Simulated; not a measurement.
Computed with DFT PBE, scalar-relativistic, plane waves, PAW. All cells share a 420 eV cutoff and Γ-centred k meshes spaced at most about 0.3 Å⁻¹ (about 0.25 or finer for metals, 2π included). No spin polarisation in the final relaxations.

These are static total energies at zero pressure.

Two forms of InGaN were relaxed alike.

A.

```yaml
crystal:
  lattice:
    - [3.58791, 0.00000, 0.00000]
    - [-1.79396, 3.10722, 0.00000]
    - [0.00000, 0.00000, 11.55981]
  atoms:
    - { symbol: In, position: [0.33333, 0.66667, 0.75000] }
    - { symbol: In, position: [0.66667, 0.33333, 0.25000] }
    - { symbol: Ga, position: [0.00000, 0.00000, 0.00000] }
    - { symbol: Ga, position: [0.00000, 0.00000, 0.50000] }
    - { symbol: N, position: [0.33333, 0.66667, 0.25000] }
    - { symbol: N, position: [0.66667, 0.33333, 0.75000] }
```

B.

```yaml
crystal:
  lattice:
    - [3.12807, -2.90764, 0.00000]
    - [3.12807, 2.90764, 0.00000]
    - [0.00000, 0.00000, 6.50893]
  atoms:
    - { symbol: In, position: [0.96113, 0.03887, 0.25000] }
    - { symbol: In, position: [0.03887, 0.96113, 0.75000] }
    - { symbol: Ga, position: [0.50000, 0.50000, 0.50000] }
    - { symbol: Ga, position: [0.50000, 0.50000, 0.00000] }
    - { symbol: N, position: [0.34705, 0.65295, 0.25000] }
    - { symbol: N, position: [0.65295, 0.34705, 0.75000] }
```

Question: Which form is favoured at zero pressure, and by what margin per atom?

Answer: B is lower, by 171 meV/atom. A has space group P6_3/mmc (No. 194), 21.5 Å³/atom and no gap on its mesh; B has space group Cmcm (No. 63), 19.7 Å³/atom and no gap. Counting N atoms around Ga and In (those within 1.25 times the shortest such distance or 1.15 times the sum of covalent radii, 1.27 where that leaves under three; the shortest distance is added where it exceeds 1.18 times the sum of covalent radii), A has In 3, Ga 6 from 3.6 Å and B has In 1, Ga 2. Even the lower one lies +0.42 eV/atom against the reference forms of the elements (uncorrected), so neither is stable at this level. In A, In is surrounded by 3 N at 2.07 Å, 6 Ga at 3.56 Å and 6 In at 3.59 Å; Ga is surrounded by 6 In at 3.56 Å, 6 N at 3.56 Å and 6 Ga at 3.59 Å; around N lie 3 In at 2.07 Å and 6 Ga at 3.56 Å. In B, In has 1 N at 2.24 Å, 2 Ga at 3.14 Å, 2 N at 3.20 Å, 2 In at 3.29 Å and 6 Ga at 3.53 Å; Ga is surrounded by 2 N at 1.85 Å, 2 In at 3.14 Å, 2 Ga at 3.25 Å and 6 In at 3.53 Å; N has 2 Ga at 1.85 Å and 1 In at 2.24 Å. Both come from invented guesses. A third cell relaxed alike, in P4/mmm, lies 92 meV/atom below the lower of the two.

Weakly bound directions are ill-defined at this level, which has no dispersion term (P6_3/mmc, Cmcm), and this can change margins and order among such cells. Cells relaxed within their symmetry can be saddle points.

Timing: 3 of the runs behind this (PBE cell relaxation; inputs of 3 to 6 atoms) needed 2.4 to 8.2 min of wall time each, on one thread of Intel Xeon at 2.5 GHz (Skylake/Cascade Lake). Launch command: `dft run input.yaml --threads 1 --pin off --max-ram 2560MiB --backend cpu --events-out ev --progress --plain --runs-dir out`. The hosts were shared with other jobs. The program was a development build.
